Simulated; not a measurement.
Level of theory: DFT PBE, scalar-relativistic, plane waves, PAW. All cells share a 420 eV cutoff and Γ-centred k meshes spaced about 0.3 Å⁻¹ or finer (0.25 for metals, 2π included). No spin polarisation.

Relaxed forms of Na₂Te₂H:

Cell 1.

Space group P-1 (No. 2). a = 6.534 Å, b = 6.654 Å, c = 6.888 Å, α = 95.34°, β = 114.33°, γ = 92.20°
| atom | site | symmetry | x | y | z |
| --- | --- | --- | --- | --- | --- |
| Na | 2i | 1 | 0.6172 | 0.3817 | 0.7513 |
| Na | 2i | 1 | 0.8789 | 0.1013 | 0.2464 |
| Te | 2i | 1 | 0.3738 | 0.1149 | 0.2500 |
| Te | 2i | 1 | 0.0846 | 0.4062 | 0.6919 |
| H | 2i | 1 | 0.3636 | 0.2214 | 0.0312 |

Cell 2.

Space group C2/c (No. 15). a = 11.930 Å, b = 6.535 Å, c = 6.602 Å, α = 90.00°, β = 94.28°, γ = 90.00°
```json
{"atom": "Na", "site": "8f", "symmetry": "1", "x": "0.3769", "y": "0.2398", "z": "0.3862"}
{"atom": "Te", "site": "8f", "symmetry": "1", "x": "0.1344", "y": "0.2350", "z": "0.1086"}
{"atom": "H", "site": "4e", "symmetry": "2", "x": "0.0000", "y": "0.3008", "z": "0.2500"}
```

Question: Order them by Kohn–Sham gap, widest first, and say which is lowest in energy.

Answer: Gaps on the mesh: 1.21 eV for cell 1, none for cell 2. Lowest in energy is cell 1; cell 2 lies 50 meV/atom higher. The lowest form also has the widest gap. Counting H or Te atoms around Na (for each partner element, those within 1.25 times its shortest distance or 1.15 times the sum of covalent radii, where it is the nearest in units of that sum or under 1.3): cell 1 (P-1, 27.1 Å³/atom) has Na 6 and Te–Te pairs (shortest 2.84 Å); cell 2 (C2/c, 25.7 Å³/atom) has Na 6.

Gaps are read on each cell's k mesh and can be smaller between its points; Kohn–Sham gaps at this level usually fall short of measured ones, and a small gap can close altogether. Spin–orbit coupling, which can matter for Te, is left out. The zero gap of C2/c may come from the functional, which often closes small gaps, or the cell may be a true semimetal. With hydrogen, zero-point motion can shift such differences by 10 meV/atom or more. With atoms moved at random, cell 2 (by 50 meV/atom) fell into a lower structure and cell 1 came back. Some structure types and database cells were kept out of the candidates from the start, so a known form may be missing.

Wall times, where recorded: PBE cell relaxation (2 runs, 10 atoms), 3.8 to 7.4 min each on one thread; PBE phonon run, 13 min on 3 threads. They ran on Arm Neoverse V1. Launch command of the longest: `dft run input.yaml --threads 3 --pin off --max-ram 7680MiB --backend cpu --events-out ev --progress --plain --runs-dir out`. The times give a sense of scale, and aren't a controlled comparison. The hosts were shared, and the program was a development build.
